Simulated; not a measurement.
input.yaml

```yaml
crystal:
  lattice:
    - [2.5069034938, 0.0, 0.0]
    - [-1.2534517469, 2.1710421105, 0.0]
    - [0.0, 0.0, 4.4782219299]
  atoms:
    - { symbol: Cr, position: [0.3333333333, 0.6666666667, 0.25] }
    - { symbol: Cr, position: [0.6666666667, 0.3333333333, 0.75] }
hamiltonian:
  xc: rpbe
  pseudopotentials:
    kind: paw
    paw:
      Cr: "pseudopotentials/Cr.paw"
basis:
  ecutwfc: 420
  fft_grid_basis: typed
kpoints:
  mp_grid: { grid: [16, 16, 8], shift: [0, 0, 0] }
magnetization:
  spin_polarized: false
scf:
  occupations: { method: fermi_dirac, width: 0.1 }
  lower_state_search: "off"
output:
  stress: true
```

Terminal output

```
Engine: dft, aarch64-unknown-linux-gnu
Pseudopotentials: kind: paw
Pseudopotential: Cr, paw, valence charge 14, recommended cutoff 420 eV (normal) 
Functional definition: RPBE
  parameter kappa = 0.804
  parameter beta = 0.06672455060314922
  exchange = rpbe_x(kappa = kappa, mu = beta*pi^2/3)
  correlation = pbe_c(beta = beta)
Crystal: 2 atoms, lattice volume = 24.373 Å³
Basis set: ecut = 420 eV, 489 PW (Γ)
Bands: 18, of which v1, the nominal top of the filled ones, is band 14 counted from 1 (13 counted from 0)
Symmetry: 24 space group operations
Space group: P63/mmc (ITA 194), of the structure as read, at distance tolerance 2.9e-5 Å
k-points: 150 of 2048
Non-local potential: Cr, projectors of the file, l = 0: 3, l = 1: 2, l = 2: 3, l = 3: 1
PAW form: soft (Blöchl's): semilocal exchange-correlation on the pseudo side does not see the compensation charge
PAW frozen core: Cr, regenerated for the run's functional, and the local potential with it (the file was generated under x = pbe(κ = 0.804, μ = 0.2195149727645171), c = pbe(β = 0.06672455060314922))
PAW one-centre angular grid: Cr, 590 points (default); XC on 64 Gauss nodes
Initial density: superposition of atomic densities (neutral atoms: chi_scale 0, normalization atom), corrected by the library's trained network
Initial wavefunctions: pseudopotential atomic-orbital guess
Functional: x = rpbe, c = pbe(β = 0.06672455060314922)
SCF iter   1: F=—  HF=-6763.712839 eV  |F-HF|=—  |Δ(HF+E_count)|=         —  Δρ=9.47e-3  dr2=1.70e-2  ethr=1.77e-3  ⟨swp⟩=4.2  Hψ=21272  notcnv=0
automatic band count: the SCF goes on with 22 bands, as 18 were too few: the levels above may hold too much charge
SCF iter   2: F=—  HF=-6763.710590 eV  |F-HF|=—  |Δ(HF+E_count)|=   2.25e-3  Δρ=4.87e-3  dr2=4.85e-3  ethr=6.09e-5  ⟨swp⟩=1.0  Hψ=4500  notcnv=0
SCF iter   3: F=—  HF=-6763.709706 eV  |F-HF|=—  |Δ(HF+E_count)|=   8.84e-4  Δρ=5.26e-4  dr2=4.68e-5  ethr=1.73e-5  ⟨swp⟩=2.2  Hψ=4046  notcnv=0
SCF iter   4: F=—  HF=-6763.709692 eV  |F-HF|=—  |Δ(HF+E_count)|=   1.43e-5  Δρ=1.08e-4  dr2=1.63e-6  ethr=1.67e-7  ⟨swp⟩=2.3  Hψ=4665  notcnv=0
SCF iter   5: F=—  HF=-6763.709692 eV  |F-HF|=—  |Δ(HF+E_count)|=   3.90e-8  Δρ=3.58e-5  dr2=1.65e-7  ethr=5.83e-9  ⟨swp⟩=2.4  Hψ=5286  notcnv=0
SCF iter   6: F=-6763.709692 eV  HF=-6763.709692 eV  |F-HF|=7.61e-10  |Δ(HF+E_count)|=   8.07e-8  Δρ=3.87e-6  dr2=1.87e-9  ethr=3.57e-10  ⟨swp⟩=3.8  Hψ=8742  notcnv=0
SCF 1 converged in 6 iterations: F = -6763.709692 eV  dr2 = 1.87e-9
SCF converged after 6 iterations
Free energy (F): -6763.709692 eV
Harris-Foulkes:  -6763.709692 eV  (|F-HF|=7.61e-10)
Internal energy: -6763.601549 eV  (E = F + TS)
E sigma→0 (E₀):  -6763.655620 eV
Entropy (-TS):   -0.108143 eV (-54.072 meV/atom)
Fermi energy:    18.220849 eV
--- Per-component energies (eV) ---
  E_band       = -314.908055
  E_kinetic    = 685.447200
  E_local      = -2454.878605  (includes V_loc(G=0)·N_el)
  E_nonlocal   = 155.798717
  E_hartree    = 1066.588328
  E_xc         = -279.743075
  E_vxc        = -356.320022  (∫ρ·V_xc dr)
  E_paw        = -2398.836081  (= ΣΔE_a)
  E_vpaw       = -478.130760  (= ΣTr[D̂ρ^β])
  E_aug_tail   = 0.000815  (compensation charges beyond the density's cutoff)
  E_ewald      = -3537.877295
  E_core_change = -0.101553  (= ΣΔE_core)
  E_smearing   = -0.108143  (= −TS)
  E_closure    = -0.000000  (closes the sum)
  Σ components = -6763.709692   (vs F -6763.709692, Δ=0.00e0)
--- Stress (GPa, compression-positive) ---
        0.067261       0.000000       0.000000
        0.000000       0.067261       0.000000
        0.000000       0.000000       0.029843
  P = ⅓ Tr σ = 0.0548 GPa (0.548 kbar)
```

Time and hardware: the RPBE equation of state behind this (2 atoms in its input) took 1.7 s of wall time on 2 threads of Arm Neoverse V2. The host was shared, so the time is rough. The program was a development build.
